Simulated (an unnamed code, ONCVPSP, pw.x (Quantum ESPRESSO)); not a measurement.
**pw.x on bcc Th: one setting changed**

Potential: optimised norm-conserving Vanderbilt (ONCV), ONCVPSP 4.0.1.1 (patched build), PBE; core [Xe] 4f14 5d10, reference 6s2 6p6 6d2 7s2; waves: 6s+7s: rc 2.90 bohr, ncon 4, nbas 9, qcut 3.5 1/bohr, 2 projectors; 6p: rc 2.70 bohr, ncon 4, nbas 8, qcut 5.3 1/bohr, 2 projectors, debl 0.7 Ha; 6d: rc 2.95 bohr, ncon 4, nbas 7, qcut 3.5 1/bohr, 2 projectors, debl 1.5 Ha; f scattering state at 0.15 Ha: rc 2.80 bohr, ncon 3, nbas 8, qcut 4.3 1/bohr, 2 projectors, debl 0.5 Ha; local part: polynomial inside 1.85 bohr (lpopt 5, dvloc0 2 Ha); core correction: polynomial model core, fcfact 0.55. In the p channel the program set the typed energies aside and used -0.857, 0.250 Ha. In the f channel the program set the typed energies aside and used -0.140, 0.360 Ha.

The reference run (k-mesh 12³, cutoffs 50/200 Ry, Fermi–Dirac 0.01 Ry, mixing_beta 0.4, conv_thr 1e-9, no spin) gives -1.10 GPa at 32.879 Å³/atom, where all-electron LAPW gives -0.33 GPa. This run, with its own iteration cap, changes smearing to mp.

```
&control
  calculation='scf', prefix='x', pseudo_dir='./', outdir='./tmp', tstress=.true., disk_io='none'
/
&system
  ibrav=0, nat=1, ntyp=1, ecutwfc=50, ecutrho=200, nbnd=14,
  occupations='smearing', smearing='mp', degauss=0.01
/
&electrons
  conv_thr=1e-09, mixing_beta=0.4, electron_maxstep=60
/
ATOMIC_SPECIES
Th 1.0 Th.UPF
CELL_PARAMETERS angstrom
  -2.01814734 2.01814734 2.01814734
  2.01814734 -2.01814734 2.01814734
  2.01814734 2.01814734 -2.01814734
ATOMIC_POSITIONS crystal
Th 0.0000 0.0000 0.0000
K_POINTS automatic
12 12 12 0 0 0
```

```bash
pw.x < Th.scf.in > Th.scf.out
```

**Question.** How does the run end?

**Answer.** It converges in 6 iterations; the free energy moves by +52.3 meV/atom and the pressure by -0.38 GPa. This scheme is built to cancel the term in the square of the width that Fermi–Dirac smearing leaves in the F of a metal.

```
Message from routine setup:
     using ibrav=0 with symmetry is DISCOURAGED, use correct ibrav instead
     lattice parameter (alat)  =       6.6056  a.u.
     unit-cell volume          =     221.8785 (a.u.)^3
     number of electrons       =        12.00
     number of Kohn-Sham states=           14
     kinetic-energy cutoff     =      50.0000  Ry
     charge density cutoff     =     200.0000  Ry
     scf convergence threshold =      1.0E-09
     Exchange-correlation= PBE
     number of k points=    72  Methfessel-Paxton smearing, width (Ry)=  0.0100
     iteration #  1     ecut=    50.00 Ry     beta= 0.40
     total energy              =     -99.33862246 Ry
     estimated scf accuracy    <       0.00333477 Ry
     iteration #  2     ecut=    50.00 Ry     beta= 0.40
     total energy              =     -99.33876309 Ry
     estimated scf accuracy    <       0.00056931 Ry
     iteration #  3     ecut=    50.00 Ry     beta= 0.40
     total energy              =     -99.33888366 Ry
     estimated scf accuracy    <       0.00005733 Ry
     iteration #  4     ecut=    50.00 Ry     beta= 0.40
     total energy              =     -99.33888896 Ry
     estimated scf accuracy    <       0.00000076 Ry
     iteration #  5     ecut=    50.00 Ry     beta= 0.40
     total energy              =     -99.33888929 Ry
     estimated scf accuracy    <       0.00000012 Ry
     iteration #  6     ecut=    50.00 Ry     beta= 0.40
     the Fermi energy is    14.9410 ev
!    total energy              =     -99.33888930 Ry
     estimated scf accuracy    <          8.9E-10 Ry
     smearing contrib. (-TS)   =      -0.00007402 Ry
     The total energy is F=E-TS. E is the sum of the following terms:
     one-electron contribution =       1.17778935 Ry
     hartree contribution      =       6.39886044 Ry
     xc contribution           =     -38.21009621 Ry
     ewald contribution        =     -68.70536886 Ry
     convergence has been achieved in   6 iterations
          total   stress  (Ry/bohr**3)                   (kbar)     P=      -14.83
     Message from routine punch:
     Nothing written, as per user request (disk_io='none')
```

The run took about 30 s on one core of a shared host (Neoverse-N1, 64 threads, 124 GiB, load 61).

The version of Quantum ESPRESSO was 7.5.
